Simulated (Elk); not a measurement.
Structural energies of virtual metals along a row

Elk 11.2.3 (with local patches), all-electron APW+lo under PBEsol, scalar-relativistic bands without spin–orbit coupling, R·Kmax = 7.5, k spacing 0.17 Å⁻¹, smearing 0.05 to 0.08 eV. Each row is a metal of one kind of atom with the nuclear charge Z (fractional values are virtual atoms), in bcc, fcc and hcp (c/a = 1.62) at the volume given, which was set and not relaxed, so trends mix Z with V. N(EF) comes from the interpolated density of states. Spin is left out. Energies are extrapolated to zero smearing and carry up to 10 meV/atom of mesh noise.

| Z | V (Å³/atom) | fcc − bcc (meV/atom) | hcp − bcc (meV/atom) | N(EF) bcc (states/eV) | sphere radius (bohr) |
| --- | --- | --- | --- | --- | --- |
| 73.70 | 17.64 | ? | 601 | 0.40 | 2.55 |
| 77.06 | 12.83 | -792 | -690 | 1.79 | 2.29 |
| 77.54 | 14.22 | ? | ? | 1.68 | 2.37 |
| 80.96 | 31.41 | 20 | 4 | 0.51 | 2.60 |

Question: What belongs in the row "73.70", column "fcc − bcc (meV/atom)"?

Answer: 504.

Question: What belongs in the row "77.54", column "fcc − bcc (meV/atom)"?

Answer: -372.

Question: What belongs in the row "77.54", column "hcp − bcc (meV/atom)"?

Answer: -263.

Timing: 12 timed runs behind this needed 23 s to 2.3 min of wall time each (median 58 s), on one thread of Arm Neoverse N1. Launch command: `OMP_NUM_THREADS=1 elk`. The hosts were shared, so the times are rough.
